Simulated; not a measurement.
# CdPd₂: from a trial structure to a relaxed crystal

Computed with an electronic-structure code, DFT PBE, scalar-relativistic, plane waves, PAW. Cutoff 420 eV, Γ-centred k mesh, Gaussian smearing, no spin polarisation in the final step.

The start puts CdPd₂ on the sites of a reported ThCu2 cell (P6/mmm, No. 191), with Cd in place of Th, Pd in place of Cu, at a guessed volume.

```
CELL_PARAMETERS angstrom
4.20445 0.00000 0.00000
-2.10223 3.64116 0.00000
0.00000 0.00000 3.31930
ATOMIC_POSITIONS crystal
Cd 0.00000 0.00000 0.00000
Pd 0.33333 0.66667 0.50000
Pd 0.66667 0.33333 0.50000
```

Cell and atoms relax at zero pressure; the relaxation can't lower the symmetry of the start. After a coarse first stage the cell is made exact in the group found at 0.06 Å.

The zero of energy is the elements' standard structures at the same level; no fitted shifts are applied.

Question: What does it relax into?

Answer: It keeps P6/mmm (No. 191). Conventional cell: a = 4.561 Å, c = 2.856 Å. Cd has 2 Cd at 2.86 Å and 12 Pd at 3.00 Å; Pd is coordinated by 3 Pd at 2.63 Å, 2 Pd at 2.86 Å and 6 Cd at 3.00 Å.

Space group P6/mmm (No. 191). a = 4.561 Å, b = 4.561 Å, c = 2.856 Å, α = 90.00°, β = 90.00°, γ = 120.00°
```
atom site symmetry x y z
  Cd    1a     6/mmm  0.0000  0.0000  0.0000
  Pd    2d      -6m2  0.3333  0.6667  0.5000
```

Question: What are its volume, energy, density and gap?

Answer: The volume per atom is 17.15 Å³. The density is 10.50 g/cm³ and the energy over the elements is -0.21 eV/atom. The gap on the 12×12×16 mesh is 0 eV (a metal).

The final run used a 12×12×16 mesh on its 3-atom cell and 0.10 eV smearing. For metals, differences of a few meV/atom aren't resolved. A structure relaxed within its symmetry needn't be a true minimum. The steps took of the order of 100 core-seconds in all.

Cost: 3 runs of about 1.6 core-minutes in all, on Arm Neoverse V1 (shared hosts).